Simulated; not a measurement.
**zincblende-structured PtSb**

Method: PBE, scalar-relativistic; no spin polarisation; PAW, 420 eV, Γ-centred 12×12×12 mesh, 0.05 eV Gaussian smearing. The datasets are the program's generated set soft_2.

Space group F-43m (No. 216). a = 6.011 Å, b = 6.011 Å, c = 6.011 Å, α = 90.00°, β = 90.00°, γ = 90.00°
| atom | site | symmetry | x | y | z |
| --- | --- | --- | --- | --- | --- |
| Pt | 4a | -43m | 0.0000 | 0.0000 | 0.0000 |
| Sb | 4d | -43m | 0.2500 | 0.2500 | 0.7500 |

The start was a prototype's sites filled with these elements. The Crystallography Open Database lists the compound in space group P63/mmc, so this is a trial structure.

The cell above was scaled in volume, its shape and atoms being fixed by the lattice's symmetry. Energies are counted from the cell above.

Cell and atoms are those of this level's equilibrium.

| V (Å³/atom) | ΔE (meV/atom) | P (GPa) |
| --- | --- | --- |
| 25.65 | 26.1 | 5.8 |
| 26.06 | 13.6 | 4.1 |
| 26.60 | 3.5 | 2.0 |
| 27.14 | 0.0 | 0.1 |
| 27.69 | 2.5 | -1.5 |
| 28.23 | 10.3 | -3.0 |
| 29.04 | 30.5 | -4.9 |
| 29.86 | 59.4 | -6.4 |

Task: What do the points give for the equilibrium volume, the bulk modulus and its pressure derivative (third-order Birch–Murnaghan)?

Result: V0 = 27.18 Å³/atom, B0 = 87 GPa, B0′ = 5.0.

B0·V0 = 86.8 GPa × 27.18 Å³ = 14.73 eV/atom sets the scale: near the minimum ΔE ≈ ½ B0 V0 x², with x = V/V0 − 1, and a pressure of 0.9 GPa squeezes the volume by about 1 %. At the ends of the curve: x = −5.6 % predicts 23.2 meV/atom and the run gives 26.1; x = +9.9 % predicts 71.7 meV/atom and the run gives 59.4. The lopsidedness is anharmonic: atoms resist being pushed together more than being pulled apart.

These numbers lack spin–orbit coupling. The cell is a metal with an odd number of electrons, and spin polarisation wasn't tried.

Cost: 8 of the runs behind this (PBE single point; inputs of 2 atoms) took 3.6 to 31 s of wall time each (median 4 s), on 2 threads of Arm Neoverse V1. Launch command: `dft run input.yaml --threads 2 --pin off --max-ram 2662MiB --backend cpu --events-out ev --progress --plain --runs-dir out`. The hosts were shared, and the program was a development build.
